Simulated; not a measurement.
Molecular dynamics on a 2×2×1 supercell (16 atoms) of Ga2BiAs (ordering on zincblende), relaxed with r2SCAN. Forces come from PBE: a Nosé-Hoover thermostat at fixed volume, 200 K, steps of 3 fs. Computed, non-magnetic; the trajectory is short and the cell small, so nothing here is a converged average. The structure comes from a prototype and may be hypothetical.

```yaml
crystal:
  lattice:
    - [8.4895467829, 0.0, 0.0]
    - [0.0, 8.4895467829, 0.0]
    - [0.0, 0.0, 6.0293469706]
  atoms:
    - { symbol: As, position: [0.0, 0.0, 0.0] }
    - { symbol: Ga, position: [0.0, 0.25, 0.7745233286] }
    - { symbol: Bi, position: [0.25, 0.25, 0.5] }
    - { symbol: Ga, position: [0.25, 0.0, 0.2254766714] }
    - { symbol: As, position: [0.0, 0.5, 0.0] }
    - { symbol: Ga, position: [0.0, 0.75, 0.7745233286] }
    - { symbol: Bi, position: [0.25, 0.75, 0.5] }
    - { symbol: Ga, position: [0.25, 0.5, 0.2254766714] }
    - { symbol: As, position: [0.5, 0.0, 0.0] }
    - { symbol: Ga, position: [0.5, 0.25, 0.7745233286] }
    - { symbol: Bi, position: [0.75, 0.25, 0.5] }
    - { symbol: Ga, position: [0.75, 0.0, 0.2254766714] }
    - { symbol: As, position: [0.5, 0.5, 0.0] }
    - { symbol: Ga, position: [0.5, 0.75, 0.7745233286] }
    - { symbol: Bi, position: [0.75, 0.75, 0.5] }
    - { symbol: Ga, position: [0.75, 0.5, 0.2254766714] }
kpoints:
  mp_grid: { grid: [2, 2, 2] }
hamiltonian:
  xc: pbe
scf:
  occupations: { method: fermi_dirac, width: 0.02 }
md:
  ensemble: nvt_nose_hoover
  temperature: 200
  timestep: 3.0
  n_steps: 20
  initial_velocities: maxwell_boltzmann
  seed: 2500
```

Command: `dft run input.yaml --threads 4 --pin off --max-ram 3686MiB --backend cpu --events-out ev --progress --plain --runs-dir out`. Wall time 32 s on 4 threads of AMD EPYC 9R45 96-Core Processor (Zen 5) (shared host); peak host memory 1.9 GiB.

| step | t (fs) | T (K) | free energy F from step 0 (meV/atom) | kinetic energy (meV/atom) | largest force (eV/Å) |
| --- | --- | --- | --- | --- | --- |
| 0 | 0 | 200 | 0.0 | 24.2 | 0.15 |
| 1 | 3 | 198 | 0.2 | 24.0 | 0.22 |
| 2 | 6 | 195 | 0.7 | 23.6 | 0.28 |
| 3 | 9 | 189 | 1.4 | 22.9 | 0.34 |
| 4 | 12 | 181 | 2.3 | 21.9 | 0.39 |
| 5 | 15 | 172 | 3.4 | 20.8 | 0.48 |
| 6 | 18 | 162 | 4.7 | 19.6 | 0.58 |
| 7 | 21 | 151 | 6.0 | 18.3 | 0.66 |
| 8 | 24 | 141 | 7.3 | 17.1 | 0.74 |
| 9 | 27 | 131 | 8.5 | 15.9 | 0.80 |
| 10 | 30 | 122 | 9.6 | 14.8 | 0.86 |
| 11 | 33 | 115 | 10.6 | 13.9 | 0.90 |
| 12 | 36 | 109 | 11.3 | 13.2 | 0.92 |
| 13 | 39 | 105 | 11.8 | 12.8 | 0.93 |
| 14 | 42 | 104 | 12.1 | 12.6 | 0.92 |
| 15 | 45 | 105 | 12.0 | 12.7 | 0.89 |
| 16 | 48 | 108 | 11.8 | 13.0 | 0.85 |
| 17 | 51 | 112 | 11.3 | 13.6 | 0.79 |
| 18 | 54 | 119 | 10.7 | 14.4 | 0.72 |
| 19 | 57 | 126 | 10.0 | 15.3 | 0.65 |
| 20 | 60 | 134 | 9.1 | 16.3 | 0.60 |

The temperature starts at 200 K, is lowest at step 14 (104 K, 42 fs) and ends at 134 K. The thermostat hasn't had time to restore it. The atoms start on their lattice sites with kinetic energy alone, so much of it first passes into potential energy. By the last step the atoms have moved 0.09 Å in the root mean square, the drift of the whole cell taken out, 0.15 Å at most.

Positions (Å) and forces (eV/Å) at step 20:
```
As  -0.008   0.006  -0.011     0.521   0.239   0.103
Ga   0.044   2.109   4.632     0.009   0.013  -0.108
Bi   2.241   2.113   3.023    -0.370  -0.385  -0.136
Ga   2.184  -0.079   1.338    -0.142   0.254   0.031
As   0.012   4.224  -0.010    -0.186  -0.098   0.074
Ga  -0.101   6.375   4.772     0.086  -0.105  -0.307
Bi   2.012   6.318   3.020     0.135  -0.157   0.030
Ga   2.131   4.158   1.309     0.095   0.394   0.062
As   4.292  -0.006  -0.051    -0.196   0.402   0.328
Ga   4.302   2.180   4.726    -0.096   0.120   0.257
Bi   6.344   2.081   3.026     0.357   0.203  -0.064
Ga   6.409   0.034   1.295    -0.210  -0.064   0.053
As   4.263   4.353  -0.002     0.284  -0.437   0.302
Ga   4.208   6.418   4.683    -0.222  -0.187  -0.385
Bi   6.310   6.443   2.988     0.169  -0.143   0.100
Ga   6.435   4.254   1.447    -0.237  -0.050  -0.340
```
